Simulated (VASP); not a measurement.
# B9HN9O: single point with LDA

Slab: B9HN9O, a slab with vacuum.

```
B N O H
1.0
     7.53000    0.00000    0.00000
    -3.76500    6.52117    0.00000
     0.00000    0.00000   11.00000
B N O H
9 9 1 1
Direct
  0.99453 0.99899 0.08342
  0.99365 0.33323 0.08328
  0.99383 0.66367 0.08275
  0.32916 0.99928 0.08175
  0.32861 0.33284 0.08267
  0.32758 0.66550 0.07812
  0.65991 0.99925 0.08200
  0.65979 0.33069 0.12989
  0.65992 0.66424 0.08225
  0.21657 0.10988 0.08303
  0.21634 0.44331 0.07849
  0.21644 0.77635 0.07774
  0.54842 0.10691 0.08682
  0.54827 0.44474 0.08969
  0.54966 0.77646 0.07762
  0.88330 0.10986 0.08376
  0.88536 0.44438 0.08904
  0.88319 0.77650 0.08399
  0.65657 0.31835 0.26240
  0.65072 0.43212 0.29992
```

The cell was built by a generator and needn't be a form met in nature.

```yaml
Program: VASP 6.6.1
Task: single point
Functional: LDA
Potentials_or_basis: VASP PAW LDA potentials, release 64 (B, N, O, H)
Cutoff: 520 eV
k_mesh: 2 × 2 × 1
Occupations: gaussian, width 0.05 eV
Spin: collinear spin, zero start
Starting_moments: "[0.0, 0.0, 0.0, 0.0, 0.0, 0.0, 0.0, 0.0, 0.0, 0.0, 0.0, 0.0, 0.0, 0.0, 0.0, 0.0, 0.0, 0.0, 0.0, 0.0] μB"
```

```
Largest force                                         : 0.193 eV/Å
Band gap on the k mesh                                : none (metal or under the smearing width)
Net moment                                            : 0.00 μB per cell
Valence electrons inside the program's atomic spheres : B 2.17, 2.18, 2.08; N 3.96, 3.94, 3.95; O 5.14; H 0.74
```

Forces on the atoms (eV/Å):
```
B   -0.004  0.003  0.001
B    0.004 -0.010 -0.002
B   -0.007  0.004 -0.001
B   -0.002  0.000 -0.008
B   -0.001 -0.004  0.002
B    0.000 -0.004 -0.001
B    0.003  0.001 -0.011
B    0.021 -0.028 -0.093
B    0.000  0.002  0.002
N   -0.002 -0.003 -0.003
N   -0.004  0.001 -0.006
N   -0.004  0.001 -0.004
N   -0.011  0.013  0.007
N    0.008 -0.014  0.004
N   -0.003  0.002 -0.003
N   -0.002 -0.001 -0.001
N   -0.010 -0.001 -0.006
N    0.000 -0.005 -0.004
O    0.046 -0.084 -0.014
H   -0.033  0.127  0.142
```

Levels at points of the mesh, in eV from the Fermi level:
Spin up:
| k point | band 36 | band 37 | band 38 | band 39 | band 40 | band 41 | band 42 | band 43 | band 44 | band 45 |
| --- | --- | --- | --- | --- | --- | --- | --- | --- | --- | --- |
| (0.00, 0.00, 0.00) | -1.22 | -0.81 | -0.52 | 0.05 | 0.22 | 4.53 | 4.82 | 5.23 | 6.19 | 6.77 |
| (0.50, 0.00, 0.00) | -1.22 | -1.16 | -0.78 | -0.25 | -0.05 | 4.73 | 5.26 | 5.28 | 5.37 | 5.64 |
| (0.00, 0.50, 0.00) | -1.18 | -1.02 | -0.74 | -0.24 | -0.11 | 4.73 | 5.24 | 5.28 | 5.41 | 5.57 |
| (0.50, 0.50, 0.00) | -1.18 | -1.00 | -0.67 | -0.24 | -0.16 | 4.74 | 5.25 | 5.31 | 5.37 | 5.55 |
Spin down:
| k point | band 38 | band 39 | band 40 | band 41 | band 42 | band 43 |
| --- | --- | --- | --- | --- | --- | --- |
| (0.00, 0.00, 0.00) | -0.52 | 0.05 | 0.22 | 4.53 | 4.82 | 5.23 |
| (0.50, 0.00, 0.00) | -0.78 | -0.25 | -0.05 | 4.73 | 5.26 | 5.28 |
| (0.00, 0.50, 0.00) | -0.74 | -0.24 | -0.11 | 4.73 | 5.24 | 5.28 |
| (0.50, 0.50, 0.00) | -0.67 | -0.24 | -0.16 | 4.74 | 5.25 | 5.31 |

Run time: 7.1 min on 1 thread of AMD EPYC 9R45 (Zen 5), on a shared host, peak memory 0.54 GiB.

Caveat: the k mesh is coarse (spacing up to 0.48 Å⁻¹), so the values aren't converged.
